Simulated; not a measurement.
Level of theory: DFT PBE, scalar-relativistic, plane waves, PAW. Settings: cutoff 420 eV, Γ-centred meshes spaced at most about 0.3 Å⁻¹, and about 0.25 Å⁻¹ or finer for metals (2π included), Gaussian smearing. No spin polarisation.

Temperature and zero-point effects are left out.

Two relaxed structures of Be3CdS2:

A.

Space group P2_12_12 (No. 18). a = 5.226 Å, b = 10.749 Å, c = 3.443 Å, α = 90.00°, β = 90.00°, γ = 90.00°
| atom | site | symmetry | x | y | z |
| --- | --- | --- | --- | --- | --- |
| Be | 4c | 1 | 0.1727 | 0.3240 | 0.7600 |
| Be | 2b | ..2 | 0.5000 | 0.0000 | 0.9788 |
| Cd | 2a | ..2 | 0.0000 | 0.0000 | 0.1972 |
| S | 4c | 1 | 0.4460 | 0.1816 | 0.7422 |

B.

Space group Cmmm (No. 65). a = 5.552 Å, b = 10.751 Å, c = 3.216 Å, α = 90.00°, β = 90.00°, γ = 90.00°
```
atom  site  symmetry       x       y       z
  Be    4j       m2m  0.5000  0.3199  0.5000
  Be    2b       mmm  0.5000  0.0000  0.0000
  Cd    2a       mmm  0.0000  0.0000  0.0000
   S    4j       m2m  0.0000  0.3650  0.5000
```

Question: Which would you expect to be lower, and how large is the difference?

Answer: A is lower, by 0.36 eV/atom. A has space group P2_12_12 (No. 18), 16.1 Å³/atom and a gap of 0.21 eV on its mesh; B has space group Cmmm (No. 65), 16.0 Å³/atom and no gap. Counting S atoms around Be and Cd (those within 1.25 times the shortest such distance or 1.15 times the sum of covalent radii; a plus sign parts nearer from farther groups; the shortest distance is added where it is long for a bond; a slash parts the counts of unlike sites), A has Be 2/3, Cd 10 from 3.4 Å and B has Be 1/4, Cd 8+4 from 3.5 Å. Origin: A, invented, then shaken at random and relaxed again; B, invented.

Kohn–Sham gaps at this level usually fall short of measured ones. Cells relaxed within their symmetry can be saddle points.
